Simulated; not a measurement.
Computed with an electronic-structure code, DFT PBE, scalar-relativistic, plane waves, PAW, and for the lanthanide a 4f-in-core norm-conserving potential. Settings: cutoff 690 eV, Γ-centred meshes spaced at most about 0.3 Å⁻¹, and about 0.25 Å⁻¹ or finer for metals (2π included), Gaussian smearing. No spin polarisation.

Each guess is relaxed in cell and atoms at zero pressure, on a coarse mesh first where it starts far from rest and then on a converged one. The steps can't lower the symmetry of the start, but it can rise. Energies are static (0 K, no zero-point motion).

Two unrelaxed guesses for SmGaTe3:

A.

Space group Pm-3m (No. 221). a = 5.410 Å, b = 5.410 Å, c = 5.410 Å, α = 90.00°, β = 90.00°, γ = 90.00°
| atom | site | symmetry | x | y | z |
| --- | --- | --- | --- | --- | --- |
| Sm | 1b | m-3m | 0.5000 | 0.5000 | 0.5000 |
| Ga | 1a | m-3m | 0.0000 | 0.0000 | 0.0000 |
| Te | 3c | 4/mm.m | 0.5000 | 0.5000 | 0.0000 |

B.

Space group P6/mmm (No. 191). a = 5.343 Å, b = 5.343 Å, c = 6.918 Å, α = 90.00°, β = 90.00°, γ = 120.00°
| atom | site | symmetry | x | y | z |
| --- | --- | --- | --- | --- | --- |
| Sm | 1a | 6/mmm | 0.0000 | 0.0000 | 0.0000 |
| Ga | 1b | 6/mmm | 0.0000 | 0.0000 | 0.5000 |
| Te | 3f | mmm | 0.5000 | 0.0000 | 0.0000 |

Question: Which guess leads to the lower structure, and by how much?

Answer: A ends lower, by 57 meV/atom. A: Pm-3m at 31.7 Å³/atom → Pm-3m at 42.9 Å³/atom; B: P6/mmm at 34.2 Å³/atom → P6/mmm at 43.3 Å³/atom. Counting Te atoms around Ga and Sm (those within 1.25 times the shortest such distance or 1.15 times the sum of covalent radii, 1.27 where that leaves under three; the shortest distance is added where it exceeds 1.18 times the sum of covalent radii), the end of A has Sm 6, Ga 12 from 4.2 Å and the end of B has Sm 6, Ga 12 from 4.4 Å. End of A. Conventional cell: a = 5.987 Å. Sm is surrounded by 6 Te at 2.99 Å; around Ga lie 12 Te at 4.23 Å (long against the sum of covalent radii); around Te lie 2 Sm at 2.99 Å, 4 Ga at 4.23 Å and 8 Te at 4.23 Å. End of B. Conventional cell: a = 6.406 Å, c = 6.096 Å. Sm has 2 Ga at 3.05 Å and 6 Te at 3.20 Å; Ga is surrounded by 2 Sm at 3.05 Å; around Te lie 2 Sm at 3.20 Å and 4 Te at 3.20 Å.

Ends held by symmetry can be saddle points. Neither end is the lowest form computed: that has the cubic perovskite type, space group Pm-3m (No. 221) and lies 27 meV/atom below the better end. These runs have no spin–orbit coupling, which can matter for Te. Ga stands nearly free of neighbours here, and without spin polarisation the energy of such atoms comes out too high. Some structure types and database cells were kept out of the candidates from the start, so a known form may be missing.

The lanthanide is trivalent by construction, without f bands, f moments or other valences.
